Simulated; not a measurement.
# Structures of Hf3Ru: which is lowest?

Plane-wave DFT with scalar-relativistic PAW potentials, cutoff 420 eV, Γ-centred meshes chosen by cell and gap, Gaussian smearing with energies taken to zero width. Every cell was relaxed (cell and atoms) in a run of its own, within the symmetry of its start. Functional: PBE.

Relaxed structures (starts from databases or built by putting these elements on another compound's sites):
A. Pm-3m, 4 atoms in the computed cell, a = 4.294 Å; sites (symmetry × multiplicity) Hf 4/mm.m × 3, Ru m-3m × 1; start: built
B. P6_3/mmc, 8 atoms in the computed cell, a = 4.826 Å, c = 8.176 Å; sites (symmetry × multiplicity) Hf -6m2 × 2 + 3m. × 4, Ru -6m2 × 2; start: built

Q: Rank them by energy. Could pressure change the order?

A:
| structure | group | E − E(lowest) (meV/atom) | V (Å³/atom) | gap on mesh (eV) |
| --- | --- | --- | --- | --- |
| B | P6_3/mmc | 0.0 | 20.61 | 0.00 |
| A | Pm-3m | 56 | 19.80 | 0.00 |

B is lowest, 56 meV/atom under A. A is denser by 0.81 Å³/atom, so pressure favours it: ΔE/ΔV, with ΔE in eV and 1 eV/Å³ = 160.2 GPa, gives about 11 GPa for equal enthalpy if both cells were rigid, a rough figure since the two compress differently. Other structures may lie lower than all of these, and vibrations aren't counted.

Spin-orbit coupling is left out, which matters for the bands of heavy elements.

Time and hardware: of two timed runs behind this (PBE cell relaxation; inputs of 4 to 8 atoms), the shorter needed 96 s of wall time and the longer 8.9 min, on one thread of Arm Neoverse V1 or Arm Neoverse V2. Launch command: `dft run input.yaml --threads 1 --pin off --max-ram 2560MiB --backend cpu --events-out ev --progress --plain --runs-dir out`. The hosts were shared, so the times are rough. The program was a development build.
